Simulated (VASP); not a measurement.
## Si4HC4: relaxation of the atoms with PBE

Slab: Si4HC4, a slab with vacuum.

```
CELL_PARAMETERS angstrom
3.08100 0.00000 0.00000
-1.54050 2.66822 0.00000
0.00000 0.00000 34.86906
ATOMIC_POSITIONS crystal
H 0.00000 0.00000 0.20075
H 0.00000 0.00000 0.79925
C 0.00000 0.00000 0.23230
C 0.33333 0.66667 0.30460
C 0.00000 0.00000 0.37691
C 0.66667 0.33333 0.44922
C 0.00000 0.00000 0.52152
C 0.33333 0.66667 0.59383
C 0.00000 0.00000 0.66613
C 0.66667 0.33333 0.73844
Si 0.33333 0.66667 0.25037
Si 0.00000 0.00000 0.32268
Si 0.66667 0.33333 0.39499
Si 0.00000 0.00000 0.46729
Si 0.33333 0.66667 0.53960
Si 0.00000 0.00000 0.61191
Si 0.66667 0.33333 0.68421
Si 0.00000 0.00000 0.75652
```

The cell was built by a generator and needn't be a form met in nature.

| Property | Result |
| --- | --- |
| Program | VASP 6.6.1 |
| Task | relaxation of the atoms |
| Functional | PBE |
| Potentials or basis | VASP PAW PBE potentials, release 64 (H, C, Si) |
| Cutoff | 520 eV |
| k mesh | 16 × 16 × 1 |
| Occupations | methfessel-paxton, width 0.1 eV |
| Spin | no spin polarisation |
| Further INCAR settings | ALGO = Fast; EDIFF = 1e-07; IBRION = 2; EDIFFG = -0.01; NSW = 60 |

```yaml
Energy_gained_by_relaxing: 0.9 meV/atom
Ionic_steps: 26
Largest_force_after_relaxing: 0.009 eV/Å
Band_gap_on_the_k_mesh: 2.36 eV, indirect (least direct gap 3.41 eV)
```

Forces in eV/Å, atoms in the order of the input:
```
H    0.000  0.000 -0.007
H    0.000  0.000 -0.005
C    0.000  0.000  0.002
C    0.000  0.000  0.001
C    0.000  0.000 -0.006
C    0.000  0.000  0.002
C    0.000  0.000 -0.004
C    0.000  0.000  0.009
C    0.000  0.000  0.003
C    0.000  0.000  0.003
Si   0.000  0.000 -0.008
Si   0.000  0.000 -0.001
Si   0.000  0.000  0.006
Si   0.000  0.000  0.003
Si   0.000  0.000 -0.007
Si   0.000  0.000  0.009
Si   0.000  0.000  0.003
Si   0.000  0.000 -0.003
```

Step by step:
```csv
step,energy change (eV),largest force (eV/Å),pressure (GPa)
1,0.0000,0.6420,1.61
2,0.0154,1.2275,1.54
3,-0.0097,0.2238,1.57
4,-0.0110,0.1360,1.62
5,-0.0113,0.1013,1.61
6,-0.0121,0.0546,1.61
7,-0.0121,0.0721,1.61
8,-0.0126,0.0440,1.59
9,-0.0127,0.0641,1.58
10,-0.0131,0.0570,1.56
11,-0.0138,0.0596,1.50
12,-0.0144,0.0417,1.47
13,-0.0148,0.0690,1.42
14,-0.0151,0.0609,1.39
15,-0.0155,0.0546,1.33
16,-0.0157,0.0441,1.31
17,-0.0159,0.0646,1.27
18,-0.0161,0.0324,1.26
19,-0.0161,0.0364,1.24
20,-0.0162,0.0299,1.23
21,-0.0163,0.0293,1.23
22,-0.0163,0.0209,1.22
23,-0.0164,0.0254,1.21
24,-0.0164,0.0139,1.20
25,-0.0164,0.0250,1.20
26,-0.0165,0.0095,1.19
```

Final structure:
```
H C Si
1.0
     3.08100    0.00000    0.00000
    -1.54050    2.66822    0.00000
     0.00000    0.00000   34.86906
H C Si
2 8 8
Direct
  0.00000 0.00000 0.20010
  0.00000 0.00000 0.80050
  0.00000 0.00000 0.23181
  0.33333 0.66667 0.30362
  0.00000 0.00000 0.37616
  0.66667 0.33333 0.44898
  0.00000 0.00000 0.52146
  0.33333 0.66667 0.59428
  0.00000 0.00000 0.66677
  0.66667 0.33333 0.73971
  0.33333 0.66667 0.24909
  0.00000 0.00000 0.32180
  0.66667 0.33333 0.39444
  0.00000 0.00000 0.46708
  0.33333 0.66667 0.53975
  0.00000 0.00000 0.61239
  0.66667 0.33333 0.68509
  0.00000 0.00000 0.75748
```

Levels at points of the mesh, in eV from the valence-band top:
| k point | band 30 | band 31 | band 32 | band 33 | band 34 | band 35 | band 36 | band 37 |
| --- | --- | --- | --- | --- | --- | --- | --- | --- |
| (0.00, 0.00, 0.00) | -0.10 | -0.10 | 0.00 | 0.00 | 3.41 | 4.82 | 4.99 | 5.19 |
| (0.50, 0.00, 0.00) | -1.78 | -1.72 | -1.40 | -1.18 | 2.36 | 2.47 | 2.60 | 3.28 |

Wall time 20 min on 4 MPI ranks on Intel(R) Xeon(R) 6975P-C (Granite Rapids), on a shared host, peak memory 0.61 GiB a rank.

As with any semilocal functional, this PBE gap is likely too small.
